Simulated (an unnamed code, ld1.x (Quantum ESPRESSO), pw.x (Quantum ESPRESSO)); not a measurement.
# From atom to crystal: TM potential for Cd (Z = 48)

Cd (Z = 48), norm-conserving Troullier–Martins (Kleinman–Bylander form), made with ld1.x (Quantum ESPRESSO) 7.5 (PBE, scalar-relativistic). Core [Kr], reference 4d10 5s2 5p0. Waves: 5p (bound, empty): rc 2.80 bohr; 4d (bound): rc 1.60 bohr; 5s (bound): rc 1.95 bohr. Local part: the s channel. Core correction: none.

Crystal test: bcc Cd in pw.x 7.5, no spin, 13³ k-points, Fermi–Dirac smearing 0.01 Ry, cutoffs 135/540 Ry. The reference is all-electron LAPW (unnamed code) with the same functional, mesh and smearing; V0 and B0 come from Birch–Murnaghan fits to the pressures at five volumes. Errors are pseudo minus all-electron; Δ is the rms difference of the E(V) curves that follow from these fits, minima aligned, over ±6 % about the mean V0. Mesh and smearing are coarse, so the numbers serve the comparison and aren't converged zero-temperature values; the lattice is a test structure that the element need not adopt.

All-electron: a0 = 3.603 Å (V0 = 23.38 Å³/atom), B0 = 37.4 GPa.

How far does the potential miss the all-electron equation of state?

mean pressure error (GPa): +0.87; a0 (Å): 3.630; a0 error (%): +0.76; B0 error (%): -3.5; Δ (meV/atom): 4.3. This is a poor potential for the solid.

```json
{"V (Å³/atom)": "22.321", "P all-electron (GPa)": "2.01", "P pseudo (GPa)": "3.11"}
{"V (Å³/atom)": "22.909", "P all-electron (GPa)": "0.82", "P pseudo (GPa)": "1.79"}
{"V (Å³/atom)": "23.496", "P all-electron (GPa)": "-0.18", "P pseudo (GPa)": "0.68"}
{"V (Å³/atom)": "24.083", "P all-electron (GPa)": "-1.00", "P pseudo (GPa)": "-0.24"}
{"V (Å³/atom)": "24.671", "P all-electron (GPa)": "-1.68", "P pseudo (GPa)": "-1.01"}
```

At the middle volume, how do free energy and pressure move when the wave cutoff is lowered (ecutrho kept at four times it)?

```csv
cutoff (Ry),shift of F (meV/atom),shift of P (GPa)
61,+590.2,-31.40
81,+23.5,-0.11
108,+10.6,-0.27
```

The run at the middle volume (84 k-points, 7 iterations) took about 48 s on one core of a shared host (Neoverse-V2, 192 threads, 742 GiB, load 46).
